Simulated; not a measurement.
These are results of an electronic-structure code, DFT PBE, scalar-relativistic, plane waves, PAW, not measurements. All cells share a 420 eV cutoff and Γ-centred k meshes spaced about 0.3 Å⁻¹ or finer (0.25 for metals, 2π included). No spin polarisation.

Relaxed forms of In2GeO3:

Cell 1.

```
In Ge O
1.0
     2.68716   -4.65686    0.00000
     2.68716    4.65686    0.00000
    -1.80482    0.00000    7.39225
In Ge O
4 2 6
Direct
  0.50000 0.50000 0.00000
  0.00000 0.00000 0.50000
  0.33061 0.66939 0.50000
  0.66939 0.33061 0.50000
  0.16665 0.83335 0.00000
  0.83335 0.16665 0.00000
  0.18112 0.54599 0.13745
  0.45402 0.81888 0.86255
  0.81888 0.45402 0.86255
  0.54599 0.18112 0.13745
  0.91108 0.91108 0.13752
  0.08892 0.08892 0.86248
```

Cell 2.

```
In Ge O
1.0
     7.84021   -2.74006    0.00000
     7.84021    2.74006    0.00000
     0.00000    0.00000    5.13730
In Ge O
4 2 6
Cartesian
  10.4164 1.1664 2.6238
  5.2640 1.1664 2.6238
  5.2640 -1.1664 0.0551
  10.4164 -1.1664 0.0551
  7.8402 1.7042 5.0432
  7.8402 -1.7042 2.4746
  7.8402 -2.1116 4.2624
  7.8402 2.1116 1.6937
  9.3462 -0.9040 2.0733
  9.3462 0.9040 4.6419
  6.3342 -0.9040 2.0733
  6.3342 0.9040 4.6419
```

Problem. Order them by Kohn–Sham gap, widest first, and say which is lowest in energy.

Solution. Gaps on the mesh: 1.34 eV for cell 2, none for cell 1. Lowest in energy is cell 2; cell 1 lies 35 meV/atom higher. The lowest form also has the widest gap. Counting O atoms around Ge and In (those within 1.25 times the shortest such distance or 1.15 times the sum of covalent radii, 1.27 where that leaves under three; the shortest distance is added where it exceeds 1.18 times the sum of covalent radii; a slash parts the counts of unlike sites): cell 1 (C2/m, 15.4 Å³/atom) has In 2 from 2.7 Å/6, Ge 6; cell 2 (Cmc2_1, 18.4 Å³/atom) has In 2, Ge 4.

Gaps are read on each cell's k mesh and can be smaller between its points; Kohn–Sham gaps at this level usually fall short of measured ones, and a small gap can close altogether. Weakly bound directions are ill-defined at this level, which has no dispersion term (Cmc2_1), and this can change margins and order among such cells. With atoms moved at random, cell 2 came back. Cell 1 had no clear such test and can be a saddle point. Some structure types and database cells were kept out of the candidates from the start, so a known form may be missing.

Of two of the runs behind this (PBE cell relaxation; inputs of 12 atoms), the shorter took 6.9 min of wall time and the longer 8.4 min, on one thread of Arm Neoverse V2. Launch command: `dft run input.yaml --threads 1 --pin off --max-ram 2560MiB --backend cpu --events-out ev --progress --plain --runs-dir out`. The hosts were shared, and the program was a development build.
